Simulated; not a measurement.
Method: DFT PBE, scalar-relativistic, plane waves, PAW. Cutoff 420 eV, Γ-centred meshes of about 0.25 Å⁻¹ or finer for metals and 0.3 Å⁻¹ for insulators (2π included), Gaussian smearing. No spin polarisation.

These relaxed cells of MgZn3Se3S both derive from the zinc-blende structure, more or less distorted, and differ in how Mg and Zn are arranged and how Se and S are arranged on its sites.

Cell 1.

Space group R3m:H (No. 160). a = 8.085 Å, b = 8.085 Å, c = 9.948 Å, α = 90.00°, β = 90.00°, γ = 120.00°
```tsv
atom	site	symmetry	x	y	z
Mg	3a	3m	0.3333	0.6667	0.6576
Zn	9b	.m	0.6589	0.8295	0.3357
Se	9b	.m	0.6600	0.8300	0.0864
S	3a	3m	0.3333	0.6667	0.4097
```

Cell 2.

Space group Pmm2 (No. 25). a = 4.039 Å, b = 4.053 Å, c = 11.461 Å, α = 90.00°, β = 90.00°, γ = 90.00°
| atom | site | symmetry | x | y | z |
| --- | --- | --- | --- | --- | --- |
| Mg | 1a | mm2 | 0.0000 | 0.0000 | 0.9895 |
| Zn | 1d | mm2 | 0.5000 | 0.5000 | 0.2525 |
| Zn | 1d | mm2 | 0.5000 | 0.5000 | 0.7534 |
| Zn | 1a | mm2 | 0.0000 | 0.0000 | 0.5031 |
| Se | 1b | mm2 | 0.0000 | 0.5000 | 0.3785 |
| Se | 1c | mm2 | 0.5000 | 0.0000 | 0.6287 |
| Se | 1c | mm2 | 0.5000 | 0.0000 | 0.1279 |
| S | 1b | mm2 | 0.0000 | 0.5000 | 0.8665 |

Task: Which ordering is lower in energy, and by how much?

Result: Cell 2 (Pmm2) is lower; cell 1 (R3m) lies 10 meV/atom higher. Cell 2, 23.5 Å³/atom, gap 1.51 eV on its mesh: around Mg lie 2 S at 2.47 Å and 2 Se at 2.57 Å; Zn on its first site has 4 Se at 2.48 Å; around Se on its first site lie 4 Zn at 2.48 Å; around S lie 2 Zn at 2.40 Å and 2 Mg at 2.47 Å; 4 more sites not described. Cell 1, 23.5 Å³/atom, gap 1.56 eV on its mesh: Mg has 1 S at 2.47 Å and 3 Se at 2.56 Å; Zn is surrounded by 1 S at 2.40 Å and 3 Se at 2.48 Å; Se has 3 Zn at 2.48 Å and 1 Mg at 2.56 Å; around S lie 3 Zn at 2.40 Å and 1 Mg at 2.47 Å. Another cell of the search lies lower still, by 11 meV/atom.

Kohn–Sham gaps at this level usually fall short of measured ones. With atoms moved at random, cell 2 came back. Cell 1 had no clear such test and can be a saddle point. Other orderings may lie lower.

Timing: 3 of the runs behind this (PBE cell relaxation; inputs of 8 atoms) needed 2.4 to 5.7 min of wall time each, on one thread of Intel Xeon at 2.7 GHz. Launch command: `dft run input.yaml --threads 1 --pin off --max-ram 2560MiB --backend cpu --events-out ev --progress --plain --runs-dir out`. The hosts were shared with other jobs. The program was a development build.
